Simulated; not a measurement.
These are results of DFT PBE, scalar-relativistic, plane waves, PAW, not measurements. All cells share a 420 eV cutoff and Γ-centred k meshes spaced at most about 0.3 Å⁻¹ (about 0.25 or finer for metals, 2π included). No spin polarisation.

Temperature and zero-point effects are left out.

Problem. Order these relaxed structures of Zr2Ge2W by energy, lowest first, with the energy over the lowest of them.
A.

Space group P-6m2 (No. 187). a = 4.484 Å, b = 4.484 Å, c = 5.876 Å, α = 90.00°, β = 90.00°, γ = 120.00°
```tsv
atom	site	symmetry	x	y	z
Zr	2h	3m.	0.3333	0.6667	0.2579
Ge	1e	-6m2	0.6667	0.3333	0.0000
Ge	1a	-6m2	0.0000	0.0000	0.0000
W	1b	-6m2	0.0000	0.0000	0.5000
```

B.

Space group P6/mmm (No. 191). a = 4.961 Å, b = 4.961 Å, c = 5.488 Å, α = 90.00°, β = 90.00°, γ = 120.00°
```
atom  site  symmetry       x       y       z
  Zr    2c      -6m2  0.3333  0.6667  0.0000
  Ge    2d      -6m2  0.3333  0.6667  0.5000
   W    1a     6/mmm  0.0000  0.0000  0.0000
```

Solution. A (0 meV/atom), B (475 meV/atom). Counting Ge atoms around W and Zr (those within 1.25 times the shortest such distance or 1.15 times the sum of covalent radii, 1.27 where that leaves under three; the shortest distance is added where it exceeds 1.18 times the sum of covalent radii): A has Zr 6, W 2; B has Zr 2, W 12 from 4.0 Å. A holds Ge–Ge nets (shortest 2.59 Å); in B the shortest Ge–Ge distance is 2.86 Å, near bonding range too. Both come from invented guesses. The lowest form computed isn't among them: it has space group R-3m (No. 166), 22.2 Å³/atom and lies 0.37 eV/atom below the best shown. Even the lowest of the cells shown lies +0.42 eV/atom against the elements.

These runs have no spin–orbit coupling, which can matter for W. Cells relaxed within their symmetry can be saddle points. Some structure types and database cells were kept out of the candidates from the start, so a known form may be missing.
